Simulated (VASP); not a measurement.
Here is a VASP 6.6.1 calculation.

INCAR

```
PREC = Accurate
ENCUT = 520
EDIFF = 1E-7
ISMEAR = -1
SIGMA = 0.05
LREAL = F
LASPH = T
NELM = 100
ALGO = Fast
ISIF = 2
LWAVE = F
LCHARG = F
GGA = PS
IBRION = 2
NSW = 40
EDIFFG = -0.01
KPAR = 4
```

KPOINTS

```
regular mesh
0
Gamma
  6 6 1
```

POSCAR

```
Si3H3C
1.0
    3.8402969300      0.0000000000      0.0000000000
   -1.9201484600      3.3257947000      0.0000000000
    0.0000000000      0.0000000000     23.6350759500
Si C H
6 2 6
Direct
    0.0000000000      0.0000000000      0.3507498800
    0.6666666700      0.3333333300      0.3839165700
    0.6666666700      0.3333333300      0.4834166500
    0.3333333300      0.6666666700      0.5165833500
    0.3333333300      0.6666666700      0.6160834300
    0.0000000000      0.0000000000      0.6492501200
    0.0000000000      0.0000000000      0.7296391200
    0.0000000000      0.0000000000      0.2703608800
    0.3097004200      0.1548502100      0.7461400200
    0.8451497900      0.1548502100      0.7461400200
    0.8451497900      0.6902995800      0.7461400200
    0.1548502100      0.3097004200      0.2538599800
    0.6902995800      0.8451497900      0.2538599800
    0.1548502100      0.8451497900      0.2538599800
```

Potentials or basis: VASP PAW PBE potentials, release 64 (Si, C, H).

Run with:

```console
$ cat potpaw_PBE.64/Si/POTCAR potpaw_PBE.64/C/POTCAR potpaw_PBE.64/H/POTCAR > POTCAR
$ mpirun -np 4 vasp_std > vasp.out
```

(1) Predict the band gap on the k mesh.

(2) Estimate the energy gained by relaxing.

Answers

(1) 0.91 eV, indirect (least direct gap 1.55 eV).

(2) 0.1 meV/atom.

Time and hardware: the PBEsol relaxation behind this (14 atoms in its input) took 2.4 min (wall time) on 4 MPI ranks of Intel Xeon Platinum 8488C (Sapphire Rapids). The host was shared with other jobs, which can slow a run.
